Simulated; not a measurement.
# A trial form of ZnAgF2

Level of theory: DFT PBE, scalar-relativistic, plane waves, PAW. Cutoff 420 eV, Gaussian smearing, Γ-centred meshes. Cell and atoms relax first on a coarse mesh and then on a finer one. In between, the cell is made exact in the group found at 0.06 Å. In metals the finer mesh still leaves noise of several meV/atom or more. The steps can't lower the symmetry of their start. No spin polarisation in the relaxation; trial moments died out in a coarse test.

The cell of ZnAgF2 is invented: Zn between sheets of the AgF2 type, stage 1 (P1, No. 1) (sites filled 1 of 1). A sheet's type names the database crystal that the layer was cut from. The dimensions are guesses.

```
Zn Ag F
1.0
     3.04786    0.00000    0.00000
    -1.52292    2.64011    0.00000
     0.00000    0.00000    6.36090
Zn Ag F
1 1 2
Direct
  0.33050 0.68596 0.80918
  0.99563 0.99563 0.32707
  0.99717 0.01930 0.65414
  0.01930 0.99717 0.00000
```

Energies over the elements count from the elements' standard structures at the same level (F₂ as a molecule), with no fitted energy shifts.

Task: Where does the relaxation end?

Result: The symmetry goes from P1 (No. 1) to C2 (No. 5). The volume per atom grows by 37.8 %, from 12.8 to 17.6 Å³. The shortest distance goes from 2.02 Å (Zn–F) to 2.08 Å (Zn–F). The energy falls by about 0.40 eV/atom (the start's value is from the coarse mesh). The end is written in a standard setting, so origin, axes and order of atoms can differ from the start's. Conventional cell: a = 2.940 Å, b = 5.093 Å, c = 9.421 Å, β = 90.3°. Zn is surrounded by 6 F at 2.08–2.09 Å; around Ag lie 6 Ag at 2.94 Å and 2 F at 3.50 Å; F has 3 Zn at 2.08–2.09 Å, 1 F at 2.42 Å, 6 F at 2.94 Å and 1 Ag at 3.50 Å.

```cif
data_structure
_symmetry_space_group_name_H-M 'C2'
_symmetry_Int_Tables_number 5
_cell_length_a 2.9402
_cell_length_b 5.0926
_cell_length_c 9.4213
_cell_angle_alpha 90.000
_cell_angle_beta 90.349
_cell_angle_gamma 90.000
_cell_volume 141.06
loop_
_atom_site_label
_atom_site_type_symbol
_atom_site_symmetry_multiplicity
_atom_site_Wyckoff_symbol
_atom_site_fract_x
_atom_site_fract_y
_atom_site_fract_z
_atom_site_occupancy
Zn1 Zn 2 b 0.00000 0.33992 0.50000 1
Ag1 Ag 2 a 0.00000 0.00577 0.00000 1
F1 F 4 c 0.99752 0.00630 0.37141 1
```

Task: How does it come out in energy, and is it a metal?

Result: The energy over the elements is −1.38 eV/atom and the gap on the 18×18×6 mesh of the 4-atom cell is 0 eV (a metal).

Whether it is stable depends on the other phases of the system, which aren't compared here.

The last run used Gaussian smearing of 0.10 eV. The end has P1 (No. 1) at a tolerance of 0.01 Å; the cell shown is made exact in the group found at 0.05 Å. No dispersion correction is applied, so the spacing and binding between layers, chains or molecules are poorly described. An odd number of electrons in the primitive cell allows no gap without spin; a larger cell or a magnetic state could open one. A structure relaxed within its symmetry needn't be a true minimum. In all, the 3 runs took 33 min on 1 thread of Arm Neoverse V2, with other jobs on the host.
